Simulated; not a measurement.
# antiNiAs-structured GdBi

Level of theory: DFT, PBE+U (U_eff = 6 eV on Gd 4f), scalar-relativistic, collinear spin; plane waves to 420 eV with PAW datasets, 8×8×4 k-mesh, Gaussian smearing of 0.05 eV; PAW files: the program's generated set soft_2.

```
CELL_PARAMETERS angstrom
4.53897 0.00000 0.00000
-2.26948 3.93086 0.00000
0.00000 0.00000 7.39325
ATOMIC_POSITIONS crystal
Gd 0.33333 0.66667 0.25000
Gd 0.66667 0.33333 0.75000
Bi 0.00000 0.00000 0.00000
Bi 0.00000 0.00000 0.50000
```

This is a trial structure: such lanthanide and actinide compounds mostly take the rock-salt structure.

The geometry is fixed. Moments are started on Gd in several ways. Signs follow the order of those atoms. q is the propagation vector of an order in a doubled cell, in units of this cell's reciprocal vectors; doubled cells take an equivalent mesh or are counted from a ferromagnetic run in the same cell, unless said otherwise. Energies count from the first row, the state in which the cell was relaxed.

The starts:
- ferromagnetic
- no spin polarisation
- antiferromagnetic in the cell, signs +-
- antiparallel, q = (0, 0, 1/2), signs ++--
- antiparallel, q = (0, 1/2, 0), signs ++--

Task: Which start ends lowest?

Result: Lowest, alike within 0.5 meV/atom: antiferromagnetic in the cell, signs +-; antiparallel, q = (0, 0, 1/2), signs ++--; antiparallel, q = (0, 1/2, 0), signs ++--.

```tsv
start	largest typed moment (μB)	ΔE (meV/atom)	gap on the mesh (eV)	P (GPa)	final spin moments (μB)
ferromagnetic	7.82*	0.0	metal	0.0	Gd 7.11; Bi -0.07
no spin polarisation	0.00	5221.4	metal	2.2	none
antiferromagnetic in the cell, signs +-	7.00*	-7.9	metal	-0.1	Gd 7.17, -7.17
antiparallel, q = (0, 0, 1/2), signs ++--	7.00*	-8.2	metal	-0.1	Gd 7.16, -7.16; Bi -0.05, 0.05
antiparallel, q = (0, 1/2, 0), signs ++--	7.00*	-8.3	metal	0.0	Gd 7.18, -7.18
```

A star marks runs that didn't start from the typed moments alone: they went on from the state of an earlier run.

The doubled cells keep the moments of one cell parallel, so none builds on the lowest order.

The row without spin polarisation prices the pairing of the open shell's electrons, in one of several fillings that the shell can take under U, not a magnetic ordering energy.

Only orders that fit these small cells were tried, so the real crystal's order may be another.

Spin–orbit coupling, which matters for such heavy elements, is left out. Site moments are of spin, integrated over atomic spheres.

Wall-clock times, where recorded: PBE+U single point (5 runs, 4 to 8 atoms), 14 to 82 s each; PBE+U fixed-volume relaxation (4 atoms), 41 s. They ran on 2 threads of Arm Neoverse V2. Launch command: `dft run input.yaml --threads 2 --pin off --max-ram 2662MiB --backend cpu --events-out ev --progress --plain --runs-dir out`. This isn't a like-for-like benchmark. The hosts were shared, so the times are rough. The program was a development build.
